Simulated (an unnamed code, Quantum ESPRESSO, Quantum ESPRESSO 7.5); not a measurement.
# 2H-WS2, 1 layer in a field-effect set-up

Aim: where the induced charge goes and how the bands change when 2H-WS2, 1 layer is doped by a gate.

Main program and level: Quantum ESPRESSO 7.5; plane-wave DFT, PBE, GBRV ultrasoft pseudopotentials (geometry by the unnamed code with PAW datasets; geometry under PBE).

### Step 1. Set-up

The cell holds 3 atoms: 2 S and 1 W. Cell: a = 3.180 Å, b = 3.180 Å, c = 25.476 Å, α = 90.0°, β = 90.0°, γ = 120.0°. It derives from WS2. Vacuum lies along c.

### Step 2. Relaxation with the unnamed code

A relaxation in the unnamed code fixes the structure of this slab for the runs on it.

input.yaml reads:

```yaml
crystal:
  lattice:
    - [3.18, 0.0, 0.0]
    - [-1.59, 2.753960784, 0.0]
    - [0.0, 0.0, 25.4756202324]
  atoms:
    - { symbol: S, position: [0.3333333333, 0.6666666667, 0.4317853658] }
    - { symbol: W, position: [0.0, 0.0, 0.5] }
    - { symbol: S, position: [0.3333333333, 0.6666666667, 0.5682146342] }
kpoints:
  mp_grid: { grid: [12, 12, 1] }
hamiltonian:
  xc: pbe
scf:
  occupations: { method: fermi_dirac, width: 0.05 }
  convergence: { dr2_threshold: 1.0e-08 }
efield:
  axis: 3
  dipole_correction: true
  ramp_position: 0.97
  ramp_width: 0.04
relax:
  f_tol: 0.01
  cell: { fix: [c, alpha, beta] }
output:
  write_potential: true
  write_density: true
  volumetric_format: npy
```

Launch:

```sh
dft run input.yaml --threads 4 --pin off --max-ram 8192MiB --backend cpu --events-out ev --progress --plain --runs-dir out
```

Numbers of over 12 decimals in the logs are rounded to 6 here.

The program printed:

```text
Warning: relax.cell: scf.convergence.dr2_threshold = 1e-8 eV is looser than the 3e-10 eV advised for a relaxation that steers and ends on the stress (1e-10 eV for each atom of the cell: 3). What an SCF threshold leaves in a stress goes as its square root, and in the free energy as the threshold itself, and one threshold admits the most on a small cell: [figures from the program's tests cut] Set scf.convergence.dr2_threshold to 3e-10 eV or tighter. The threshold is an SCF's pass mark: one that does not reach it within its budget of iterations ends unconverged, or closes short of it on a stop that the run arms, and scf.convergence.dr2_threshold's page says what that costs each kind of run
Engine: dft, aarch64-unknown-linux-gnu
Pseudopotentials: kind: paw
Pseudopotential: S, paw, valence charge 6, recommended cutoff 420 eV (normal), S.paw
Pseudopotential: W, paw, valence charge 14, recommended cutoff 420 eV (normal), W.paw
Functional definition: PBE
  parameter kappa = 0.804
  parameter beta = 0.066725
  exchange = pbe_x(kappa = kappa, mu = beta*pi^2/3)
  correlation = pbe_c(beta = beta)
Crystal: 3 atoms, lattice volume = 223.105 Å³
Basis set: ecut = 420 eV, 4381 PW (Γ), exchange–correlation on 48×48×360 points (8 copies of the dense FFT grid, shifted against one another)
Bands: 17, of which v1, the nominal top of the filled ones, is band 13 counted from 1 (12 counted from 0)
Symmetry: 6 space group operations
k-points: 19 of 144 (time reversal used)
Non-local potential: S, projectors of the file, l = 0: 2, l = 1: 2, l = 2: 2
Non-local potential: W, projectors of the file, l = 0: 3, l = 1: 2, l = 2: 2, l = 3: 1
PAW form: soft (Blöchl's): semilocal exchange-correlation on the pseudo side does not see the compensation charge
PAW one-centre angular grid: S, 110 points (default); XC on 64 Gauss nodes
PAW one-centre angular grid: W, 590 points (default); XC on 64 Gauss nodes
Initial density: superposition of atomic densities (neutral atoms: chi_scale 0, normalization atom), corrected by the library's trained network
Initial wavefunctions: pseudopotential atomic-orbital guess
Functional: x = pbe(κ = 0.804, μ = 0.219515), c = pbe(β = 0.066725)
SCF iter   1: F=—  HF=-12190.972703 eV  |F-HF|=—  |Δ(HF+E_count)|=         —  Δρ=2.57e-3  dr2=5.24e-3  ethr=1.77e-3  p=-0.000 e·Å  D=-4.04e-6 V/Å  ΔV_dip=0.00 eV  dr2_dipole=1.15e-9  V_vac-E_F(+/−)=4.97/4.97 eV  ⟨swp⟩=9.2  Hψ=2152  notcnv=0
efield: sawtooth ramp at fractional position 0.9700 (set: `efield.ramp_position`, or a place that a band, a saddle search or an elastic batch's reference lends), width 0.0400; the density the first Hamiltonian is built on has a dipole p = -0.000 e·Å; the dipole correction subtracts the counter field D = -4.04e-6 V/Å, which shifts the + side's vacuum level by +0.00 eV against the − side's; the planar-averaged density in the ramp window peaks in size at 6.7e-6 e/Å³
preconditioner: auto → none  [insulator: Δε(μ)=1.417 eV  Ē_g=7.998 eV  σ=0.050 eV  W_gap=1.00  n_scr=14 (ndim 8)  ℏωp=10.5 eV  f_vac=0.715  D(μ)=0.00/eV (n_scr^D=0)  ε∞_Penn≈2.7]
SCF iter   2: F=—  HF=-12190.978787 eV  |F-HF|=—  |Δ(HF+E_count)|=   6.08e-3  Δρ=1.34e-3  dr2=2.06e-3  ethr=2.01e-5  p=0.000 e·Å  D=1.75e-5 V/Å  ΔV_dip=-0.00 eV  dr2_dipole=5.09e-8  V_vac-E_F(+/−)=4.94/4.94 eV  ⟨swp⟩=2.4  Hψ=736  notcnv=0
SCF iter   3: F=—  HF=-12190.982837 eV  |F-HF|=—  |Δ(HF+E_count)|=   4.05e-3  Δρ=1.29e-3  dr2=1.45e-2  ethr=7.92e-6  p=-0.000 e·Å  D=-1.72e-4 V/Å  ΔV_dip=0.00 eV  dr2_dipole=2.97e-6  V_vac-E_F(+/−)=4.82/4.81 eV  ⟨swp⟩=2.6  Hψ=641  notcnv=0  recentre
SCF iter   4: F=—  HF=-12190.981321 eV  |F-HF|=—  |Δ(HF+E_count)|=   1.52e-3  Δρ=1.54e-4  dr2=3.42e-5  ethr=7.92e-6  p=0.000 e·Å  D=1.66e-4 V/Å  ΔV_dip=-0.00 eV  dr2_dipole=2.68e-6  V_vac-E_F(+/−)=4.87/4.88 eV  ⟨swp⟩=2.0  Hψ=455  notcnv=0
SCF iter   5: F=—  HF=-12190.981407 eV  |F-HF|=—  |Δ(HF+E_count)|=   8.59e-5  Δρ=1.84e-4  dr2=8.81e-4  ethr=1.32e-7  p=-0.002 e·Å  D=-1.38e-3 V/Å  ΔV_dip=0.04 eV  dr2_dipole=1.90e-4  V_vac-E_F(+/−)=4.90/4.86 eV  ⟨swp⟩=3.4  Hψ=685  notcnv=0
SCF iter   6: F=—  HF=-12190.981327 eV  |F-HF|=—  |Δ(HF+E_count)|=   8.06e-5  Δρ=2.27e-5  dr2=6.98e-6  ethr=1.32e-7  p=0.000 e·Å  D=8.37e-5 V/Å  ΔV_dip=-0.00 eV  dr2_dipole=7.46e-7  V_vac-E_F(+/−)=4.88/4.88 eV  ⟨swp⟩=2.9  Hψ=545  notcnv=0
SCF iter   7: F=—  HF=-12190.981265 eV  |F-HF|=—  |Δ(HF+E_count)|=   6.17e-5  Δρ=7.17e-6  dr2=2.48e-7  ethr=2.69e-8  p=0.000 e·Å  D=1.52e-6 V/Å  ΔV_dip=-0.00 eV  dr2_dipole=2.48e-10  V_vac-E_F(+/−)=4.88/4.88 eV  ⟨swp⟩=2.5  Hψ=440  notcnv=0
SCF iter   8: F=-12190.981265 eV  HF=-12190.981265 eV  |F-HF|=5.16e-8  |Δ(HF+E_count)|=   1.54e-7  Δρ=1.86e-6  dr2=6.65e-9  ethr=3.85e-11  p=0.000 e·Å  D=1.75e-6 V/Å  ΔV_dip=-0.00 eV  dr2_dipole=1.56e-11  V_vac-E_F(+/−)=4.88/4.88 eV  ⟨swp⟩=9.7  Hψ=2651  notcnv=0
SCF 1 converged in 8 iterations: F = -12190.981265 eV  dr2 = 6.65e-9
  greatest PAW one-centre occupation: 1.000 electrons in one spin orbital (limit 2), on the W atom at site 1 (counted from 0), in its partial waves of l = 0
relax step   1: F+E_penalty+E_count = -12190.98126508 eV  Δ(F+E_penalty+E_count) = +0.000e0 eV  max|allowed force component| = 2.575e0 eV/Å  Δτ_max = 0.0000 Å  P = -3.342 GPa  Ω = 223.105 Å³  fix = [c, alpha, beta]  reactions: c -6.428 GPa  (8 SCF iters, accepted)
Crystal: 3 atoms, lattice volume = 223.110 Å³
Initial density: handed on by an earlier stage of this run
Initial wavefunctions: those handed on with the density
iter 1 solved again at ethr=8.92e-4 eV; its pass at ethr=3.10e-3 eV (dr2=2.32e-1 eV) is discarded
SCF iter   1: F=—  HF=-12191.466363 eV  |F-HF|=—  |Δ(HF+E_count)|=         —  Δρ=8.25e-3  dr2=2.40e-1  ethr=8.92e-4  p=0.000 e·Å  D=1.74e-6 V/Å  ΔV_dip=-0.00 eV  dr2_dipole=8.59e-13  V_vac-E_F(+/−)=4.99/4.99 eV  ⟨swp⟩=1.1  Hψ=2515  notcnv=0
efield: sawtooth ramp at fractional position 0.9700 (set: `efield.ramp_position`, or a place that a band, a saddle search or an elastic batch's reference lends), width 0.0400; the density the first Hamiltonian is built on has a dipole p = 0.000 e·Å; the dipole correction subtracts the counter field D = 1.74e-6 V/Å, which shifts the + side's vacuum level by -0.00 eV against the − side's; the planar-averaged density in the ramp window peaks in size at 1.3e-6 e/Å³
preconditioner: auto → none  [insulator: Δε(μ)=1.591 eV  Ē_g=8.747 eV  σ=0.050 eV  W_gap=1.00  n_scr=14 (ndim 8)  ℏωp=10.5 eV  f_vac=0.735  D(μ)=0.00/eV (n_scr^D=0)  ε∞_Penn≈2.5]
[...]
SCF iter   4: F=—  HF=-12191.435761 eV  |F-HF|=—  |Δ(HF+E_count)|=   3.54e-4  Δρ=1.21e-4  dr2=1.31e-5  ethr=7.14e-6  p=-0.000 e·Å  D=-1.29e-5 V/Å  ΔV_dip=0.00 eV  dr2_dipole=1.28e-8  V_vac-E_F(+/−)=4.80/4.80 eV  ⟨swp⟩=2.7  Hψ=507  notcnv=0
SCF iter   5: F=—  HF=-12191.435805 eV  |F-HF|=—  |Δ(HF+E_count)|=   4.38e-5  Δρ=2.80e-5  dr2=5.45e-6  ethr=5.05e-8  p=0.000 e·Å  D=1.20e-4 V/Å  ΔV_dip=-0.00 eV  dr2_dipole=9.06e-7  V_vac-E_F(+/−)=4.79/4.80 eV  ⟨swp⟩=2.5  Hψ=560  notcnv=0
SCF iter   6: F=—  HF=-12191.435744 eV  |F-HF|=—  |Δ(HF+E_count)|=   6.14e-5  Δρ=3.81e-5  dr2=3.49e-5  ethr=2.10e-8  p=-0.000 e·Å  D=-3.22e-4 V/Å  ΔV_dip=0.01 eV  dr2_dipole=7.05e-6  V_vac-E_F(+/−)=4.80/4.79 eV  ⟨swp⟩=2.9  Hψ=541  notcnv=0  recentre
SCF iter   7: F=—  HF=-12191.435740 eV  |F-HF|=—  |Δ(HF+E_count)|=   3.90e-6  Δρ=7.29e-6  dr2=1.21e-7  ethr=2.10e-8  p=0.000 e·Å  D=1.38e-5 V/Å  ΔV_dip=-0.00 eV  dr2_dipole=9.46e-9  V_vac-E_F(+/−)=4.80/4.80 eV  ⟨swp⟩=2.1  Hψ=423  notcnv=0
SCF iter   8: F=-12191.435740 eV  HF=-12191.435740 eV  |F-HF|=7.55e-10  |Δ(HF+E_count)|=   1.68e-9  Δρ=2.22e-6  dr2=5.20e-9  ethr=3.85e-11  p=-0.000 e·Å  D=-2.01e-7 V/Å  ΔV_dip=0.00 eV  dr2_dipole=1.56e-12  V_vac-E_F(+/−)=4.80/4.80 eV  ⟨swp⟩=9.5  Hψ=2655  notcnv=0
SCF 3 converged in 8 iterations: F = -12191.435740 eV  dr2 = 5.20e-9
relax step   3: F+E_penalty+E_count = -12191.43573963 eV  Δ(F+E_penalty+E_count) = -1.842e-2 eV  max|allowed force component| = 1.444e-1 eV/Å  Δτ_max = 0.0347 Å  P = -0.229 GPa  Ω = 224.568 Å³  energy of the carried Pulay correction = -5.294e-5 eV  fix = [c, alpha, beta]  reactions: c -0.326 GPa  (8 SCF iters, accepted)
[...]
relax step   4: F+E_penalty+E_count = -12191.43692644 eV  Δ(F+E_penalty+E_count) = -1.187e-3 eV  max|allowed force component| = 6.724e-3 eV/Å  Δτ_max = 0.0060 Å  P = -0.008 GPa  Ω = 224.129 Å³  energy of the carried Pulay correction = -3.712e-5 eV  fix = [c, alpha, beta]  reactions: c -0.016 GPa  (8 SCF iters, accepted)
Initial wavefunctions: pseudopotential atomic-orbital guess (no wavefunctions were taken with the density)
iter 1 solved again at ethr=1.12e-7 eV; its pass at ethr=3.10e-3 eV (dr2=2.92e-5 eV) is discarded
SCF iter   1: F=—  HF=-12191.436787 eV  |F-HF|=—  |Δ(HF+E_count)|=         —  Δρ=1.89e-5  dr2=2.09e-8  ethr=1.12e-7  p=0.000 e·Å  D=5.13e-7 V/Å  ΔV_dip=-0.00 eV  dr2_dipole=1.64e-12  V_vac-E_F(+/−)=4.80/4.80 eV  ⟨swp⟩=4.3  Hψ=3481  notcnv=0
efield: sawtooth ramp at fractional position 0.9700 (set: `efield.ramp_position`, or a place that a band, a saddle search or an elastic batch's reference lends), width 0.0400; the density the first Hamiltonian is built on has a dipole p = 0.000 e·Å; the dipole correction subtracts the counter field D = 5.13e-7 V/Å, which shifts the + side's vacuum level by -0.00 eV against the − side's; the planar-averaged density in the ramp window peaks in size at 1.3e-6 e/Å³
preconditioner: auto → none  [insulator: Δε(μ)=1.811 eV  Ē_g=8.677 eV  σ=0.050 eV  W_gap=1.00  n_scr=14 (ndim 8)  ℏωp=10.5 eV  f_vac=0.729  D(μ)=0.00/eV (n_scr^D=0)  ε∞_Penn≈2.5]
SCF iter   2: F=—  HF=-12191.436896 eV  |F-HF|=—  |Δ(HF+E_count)|=   1.09e-4  Δρ=9.44e-6  dr2=5.57e-9  ethr=3.85e-11  p=0.000 e·Å  D=1.33e-6 V/Å  ΔV_dip=-0.00 eV  dr2_dipole=1.85e-11  V_vac-E_F(+/−)=4.80/4.80 eV  ⟨swp⟩=11.0  Hψ=3134  notcnv=0
SCF iter   3: F=—  HF=-12191.436965 eV  |F-HF|=—  |Δ(HF+E_count)|=   6.97e-5  Δρ=1.89e-6  dr2=3.38e-8  ethr=2.14e-11  p=-0.000 e·Å  D=-5.59e-6 V/Å  ΔV_dip=0.00 eV  dr2_dipole=2.49e-9  V_vac-E_F(+/−)=4.80/4.80 eV  ⟨swp⟩=3.7  Hψ=647  notcnv=0  recentre
SCF iter   4: F=-12191.436968 eV  HF=-12191.436967 eV  |F-HF|=1.11e-6  |Δ(HF+E_count)|=   1.13e-6  Δρ=5.83e-7  dr2=2.47e-9  ethr=2.14e-11  p=0.000 e·Å  D=3.30e-6 V/Å  ΔV_dip=-0.00 eV  dr2_dipole=4.63e-10  V_vac-E_F(+/−)=4.80/4.80 eV  ⟨swp⟩=8.3  Hψ=2376  notcnv=0
SCF 5 converged in 4 iterations: F = -12191.436968 eV  dr2 = 2.47e-9
relax step   5: F+E_penalty+E_count = -12191.43696768 eV  Δ(F+E_penalty+E_count) = -4.124e-5 eV  max|allowed force component| = 6.749e-3 eV/Å  Δτ_max = 0.0000 Å  P = -0.007 GPa  Ω = 224.129 Å³  fix = [c, alpha, beta]  reactions: c -0.015 GPa  stress off target by 3.10e-3 GPa on what of the cell is left free  SCF on the basis re-selected at this cell (its energy is not comparable with the rows above)  (4 SCF iters)
basis re-selected at this cell: Δ(F+E_penalty+E_count) = -4.124e-5 eV, ΔP = +0.001 GPa vs the last step (what re-selecting the basis moved, of the pressure what is left beyond the Pulay correction that the steps carried, after the strain that the cell walked since its last selection, with what the two solves' SCF thresholds leave and, on support functions, any second-order correction that the steps lacked; it is no m [...]
WARN: The input density's exchange-correlation potential varies sharply where the density is thin. Do not read a vacuum level from v_tot or v_xc, or from such a field of the output density. On a cell that repeats whose density bears no net charge and no dipole along the vacuum's axis use v_es (v_loc + v_h of the components); under efield.dipole_correction with no amplitude use v_es + v_field, which holds any external [...]
SCF converged after 4 iterations
Free energy (F): -12191.436968 eV
Harris-Foulkes:  -12191.436967 eV  (|F-HF|=1.11e-6)
Internal energy: -12191.436968 eV  (E = F + TS)
E sigma→0 (E₀):  -12191.436968 eV
Fermi energy:    -0.807326 eV
Dipole field:    D = -0.000024 V/Å  (p = -0.000030 e·Å, saw-weighted, corrected)
Work function:   Φ+ = 4.8016 eV   Φ− = 4.8010 eV
Levels:          The Fermi level and band energies are counted from a zero that moves with the ramp; work functions are not
--- Per-component energies (eV) ---
  E_band       = -518.510759
  E_kinetic    = 664.977671
  E_local      = -21849.874767  (includes V_loc(G=0)·N_el)
  E_nonlocal   = 57.242321
  E_hartree    = 10579.229296
  E_xc         = -461.622280
  E_vxc        = -414.296856  (∫ρ·V_xc dr)
  E_paw        = -9763.055598  (= ΣΔE_a)
  E_vpaw       = -135.019513  (= ΣTr[D̂ρ^β])
  E_aug_tail   = -0.000060  (compensation charges beyond the density's cutoff)
  E_efield     = 0.000000  (sawtooth field / dipole correction)
  E_vefield    = 0.000159  (∫n·V_field dr)
  E_ewald      = 8581.666449
  E_smearing   = -0.000000  (= −TS)
  E_closure    = 0.000000  (closes the sum)
  Σ components = -12191.436968   (vs F -12191.436968, Δ=0.00e0)
--- Forces (eV/Å), atoms counted from 1 ---
  atom   1  S      0.00000000     0.00000000     0.00674447
  atom   2  W     -0.00000000    -0.00000000     0.00001416
  atom   3  S      0.00000000    -0.00000000    -0.00674450
  max |Σ_I F_I| component: 1.41e-5 eV/Å
--- Stress (GPa, compression-positive) ---
       -0.003104       0.000000      -0.000000
        0.000000      -0.003104       0.000000
       -0.000000       0.000000      -0.015182
  P = ⅓ Tr σ = -0.0071 GPa (-0.071 kbar)
--- Band table (eV; the first three rows and the last of 19) ---
  k-point 0: bands = [... 9 lower, -3.8229, -3.3380, -3.3380, -1.7642, 1.1490, 1.1490, 1.2967, 1.2967]
  k-point 1: bands = [... 9 lower, -4.2241, -3.5161, -3.1355, -1.8225, 1.0214, 1.0499, 1.1959, 1.3603]
  k-point 2: bands = [... 9 lower, -4.1448, -3.9319, -3.1227, -2.0852, 0.6304, 0.9776, 1.0644, 1.8463]
  k-point 18: bands = [... 9 lower, -5.5965, -4.9499, -4.0864, -1.7248, 0.0861, 1.6124, 2.2851, 3.7637]
--- Relaxed structure (4 steps of the walk, 4 accepted, 1 SCFs on fresh bases) ---
  F+E_penalty+E_count = -12191.43696768 eV   max|allowed force component| = 6.749e-3 eV/Å   (the final SCF, on the basis selected at the relaxed cell)
  cell:  # Å, volume = 224.1295 Å³
    - [3.187291, 0, 0]
    - [-1.593646, 2.760275, 0]
    - [0, 0, 25.4756202324]
  atoms:
    - { symbol: S, position: [0.333333, 0.666667, 0.438311] }
    - { symbol: W, position: [0, -2.8783559063547363e-17, 0.500000] }
    - { symbol: S, position: [0.333333, 0.666667, 0.561689] }
```

It took 8.8 s on 4 threads of Arm Neoverse V2, shared host; peak memory 0.48 GiB.

Relaxation path:

| step | energy less that of the first step (eV) | largest force component (eV/Å) | pressure (GPa) | volume (Å³) |
| --- | --- | --- | --- | --- |
| 1 | 0.0000 | 2.5753 | -3.34 | 223.11 |
| 2 | -0.4361 | 0.6281 | 0.91 | 223.11 |
| 3 | -0.4545 | 0.1444 | -0.23 | 224.57 |
| 4 | -0.4557 | 0.0067 | -0.01 | 224.13 |
| 5* | -0.4557 | 0.0067 | -0.01 | 224.13 |

Relaxation steps marked * repeat the geometry before them on a plane-wave basis chosen anew for their cell, so energy and pressure can jump there.

| cell as run | before | after | change |
| --- | --- | --- | --- |
| a (Å) | 3.180 | 3.187 | +0.2 % |
| b (Å) | 3.180 | 3.187 | +0.2 % |

The atoms that moved most (Å, along periodic axes as changes of fractional coordinates times the final cell, across vacuum about the mean position):

| atom | dx | dy | dz | length |
| --- | --- | --- | --- | --- |
| S3 | 0.000 | 0.000 | -0.166 | 0.166 |
| S1 | 0.000 | 0.000 | 0.166 | 0.166 |

The relaxed structure:

```cif
data_structure
_symmetry_space_group_name_H-M 'P 1'
_symmetry_Int_Tables_number 1
_cell_length_a 3.1873
_cell_length_b 3.1873
_cell_length_c 25.4756
_cell_angle_alpha 90.000
_cell_angle_beta 90.000
_cell_angle_gamma 120.000
_cell_volume 224.13
loop_
_atom_site_label
_atom_site_type_symbol
_atom_site_fract_x
_atom_site_fract_y
_atom_site_fract_z
_atom_site_occupancy
S1 S 0.33333 0.66667 0.43831 1
W2 W 0.00000 0.00000 0.50000 1
S3 S 0.33333 0.66667 0.56169 1
```

Read from the output:

* free energy: -12191.4370 eV
* Fermi energy: -0.8073 eV
* gap by band count: 1.811 eV
* symmetry operations: 6
* dipole along the normal: -2.98e-5 e·Å
* vacuum level at the upper face over a Fermi level inside the gap: 4.802 eV
* vacuum level at the lower face over a Fermi level inside the gap: 4.801 eV

(Continued in part 2 of 7.)

[Logs are printed without paths, hosts, clocks, repeated set-up lines and the standing remarks that a program may print on its own settings, such as how far it seeks lower states.]

[Hosts, paths, dates, database ids (printed as entryN), source tags and the programs' standing remarks are cut or masked in the printed files.]

[Maps of the electrostatic potential energy from the unnamed code leave out the sawtooth potential of an applied field or a dipole correction, so their vacuum need not be flat; planar profiles and work functions include it.]
